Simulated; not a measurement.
K$_{3}$Li$_{3}$P$_{2}$ (R-3m) at 2 levels of theory

One geometry, relaxed with PBE; plane waves with PAW potentials, scalar-relativistic. No spin polarisation. Gaps are the least over mesh and band path; pressure is positive in compression.

```xyz
8
Lattice="2.9480 1.7020 7.1787 -2.9480 1.7020 7.1787 0.0000 -3.4040 7.1787" Properties=species:S:1:pos:R:3 pbc="T T T"
K     0.0000    0.0000   10.7680
K     0.0000    0.0000    2.2157
K     0.0000    0.0000   19.3203
Li    0.0000    1.7020    7.1787
Li   -1.4740   -0.8510    7.1787
Li    1.4740   -0.8510    7.1787
P     0.0000    0.0000   16.0416
P     0.0000    0.0000    5.4944
```

```
level  cutoff (eV)  k mesh  gap (eV)  pressure (GPa)
  PBE          420   6×6×6      1.16             0.0
```

Task: What comes out on the same cell with r2SCAN?

Result:
| level | cutoff (eV) | k mesh | gap (eV) | pressure (GPa) |
| --- | --- | --- | --- | --- |
| r2SCAN | 500 | 6×6×6 | 1.60 | -0.3 |

The structure comes from a generated guess; another structure or a mixture of phases may lie lower.

Wall-clock times with 8 atoms in the input, where recorded: PBE cell relaxation (2 runs), 18 to 50 s each; PBE single point, 1.7 min; r2SCAN single point, 2.8 min. They ran on one thread of Arm Neoverse V2. This isn't a like-for-like benchmark. The hosts were shared with other jobs. The program was a development build.
